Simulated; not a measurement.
The calculation used DFT PBE, scalar-relativistic, plane waves, PAW. Cutoff 420 eV, Γ-centred meshes of about 0.25 Å⁻¹ or finer for metals and 0.3 Å⁻¹ for insulators (2π included), Gaussian smearing. No spin polarisation.

These are static total energies at zero pressure.

Two forms of Sn2HBr3 were relaxed alike.

1.

```yaml
crystal:
  lattice:
    - [4.69296, 0.00000, 0.00000]
    - [0.00000, 1.88202, 10.02887]
    - [0.00000, -1.88202, 10.02887]
  atoms:
    - { symbol: Sn, position: [0.00000, 0.14315, 0.14315] }
    - { symbol: Sn, position: [0.50000, 0.88158, 0.88158] }
    - { symbol: H, position: [0.00000, 0.69126, 0.69126] }
    - { symbol: Br, position: [0.50000, 0.27315, 0.27315] }
    - { symbol: Br, position: [0.00000, 0.42242, 0.42242] }
    - { symbol: Br, position: [0.50000, 0.58824, 0.58824] }
```

2.

```yaml
crystal:
  lattice:
    - [4.14720, 0.00000, 0.00000]
    - [-2.07360, 3.59158, 0.00000]
    - [0.00000, 0.00000, 12.90115]
  atoms:
    - { symbol: Sn, position: [0.33333, 0.66667, 0.72860] }
    - { symbol: Sn, position: [0.33333, 0.66667, 0.30346] }
    - { symbol: H, position: [0.00000, 0.00000, 0.34693] }
    - { symbol: Br, position: [0.66667, 0.33333, 0.58711] }
    - { symbol: Br, position: [0.66667, 0.33333, 0.16724] }
    - { symbol: Br, position: [0.00000, 0.00000, 0.86665] }
```

Question: Which would you expect to be lower, and how large is the difference?

Answer: Cell 2 is lower, by 42 meV/atom. Cell 1 has space group Amm2 (No. 38), 29.5 Å³/atom and no gap on its mesh; cell 2 has space group P3m1 (No. 156), 32.0 Å³/atom and a gap of 0.41 eV. The shortest distance is 2.11 Å (Sn–H) in cell 1 and 2.46 Å (Sn–H) in cell 2. In cell 1, around Sn on its first site lie 2 H at 2.11 Å, 4 Br at 3.20 Å and 2 Br at 3.51 Å; H has 2 Sn at 2.11 Å and 2 Br at 3.13 Å; Br on its first site is surrounded by 2 Sn at 2.88 Å; 3 more sites not described. In cell 2, around Sn on its first site lie 6 Br at 2.98–3.01 Å; H is surrounded by 3 Sn at 2.46 Å and 3 Br at 3.33 Å; Br on its first site is surrounded by 3 Sn at 3.01 Å; 3 more sites not described. Both come from trial cells of a structure search, whose lowest cell (P1, 34.4 Å³/atom) lies 102 meV/atom below the lower of the two.

No dispersion correction is applied, so the spacing and binding between layers, chains or molecules are poorly described (Amm2, P3m1), and this can change margins and order among such cells. Kohn–Sham gaps at this level usually fall short of measured ones. With hydrogen, zero-point motion can shift such differences by 10 meV/atom or more. Cells relaxed within their symmetry can be saddle points. Some types were kept out of the candidates beforehand, so the set may lack a known form.

Timing: 3 of the runs behind this (PBE cell relaxation; inputs of 6 atoms) took 56 s to 8.7 min of wall time each, on 1 to 4 threads of Intel Xeon at 2.5 GHz (Skylake/Cascade Lake). Launch command of the longest: `dft run input.yaml --threads 1 --pin off --max-ram 2560MiB --backend cpu --events-out ev --progress --plain --runs-dir out`. The hosts were shared, so the times are rough. The program was a development build.
